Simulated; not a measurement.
**Ca₃GeO: zone-centre modes**

These are results of DFT PBE+D3(BJ), scalar-relativistic, plane waves, PAW, not measurements. Plane waves to 420 eV; Γ-centred k mesh 8×8×8; Fermi-Dirac smearing of 0.15 eV. No spin polarisation. Phonons by linear response, acoustic sum rule imposed.

The cell is fixed (symmetry leaves no force on the atoms) and stands under 0.1 GPa:
```
CELL_PARAMETERS angstrom
4.67130 0.00000 0.00000
0.00000 4.67130 0.00000
0.00000 0.00000 4.67130
ATOMIC_POSITIONS crystal
Ge 0.00000 0.00000 0.00000
O 0.50000 0.50000 0.50000
Ca 0.50000 0.50000 0.00000
Ca 0.50000 0.00000 0.50000
Ca 0.00000 0.50000 0.50000
```

The cell is the ideal cubic antiperovskite prototype; whether it is the stable structure of this composition wasn't checked. In a metal, frequencies and elastic constants depend on the k mesh and the smearing, soft modes and shear constants most. A semilocal functional can close a gap that the real compound has.

Optical modes at Γ; i marks an imaginary frequency:
```json
{"frequency (cm⁻¹)": "120", "degeneracy": "3"}
{"frequency (cm⁻¹)": "134", "degeneracy": "3"}
{"frequency (cm⁻¹)": "262", "degeneracy": "3"}
{"frequency (cm⁻¹)": "354", "degeneracy": "3"}
```

All 12 optical modes at Γ are real: no displacement of atoms at fixed cell lowers the energy to second order. Strains and modes at other wave vectors aren't tested by this run.

The bands only touch here, so at this level the crystal is a zero-gap semiconductor or semimetal, not an ordinary metal; spin–orbit coupling, left out, can open or move such a gap.

Cost: 1 run of about 3.2 core-minutes, on Arm Neoverse V1 (shared hosts).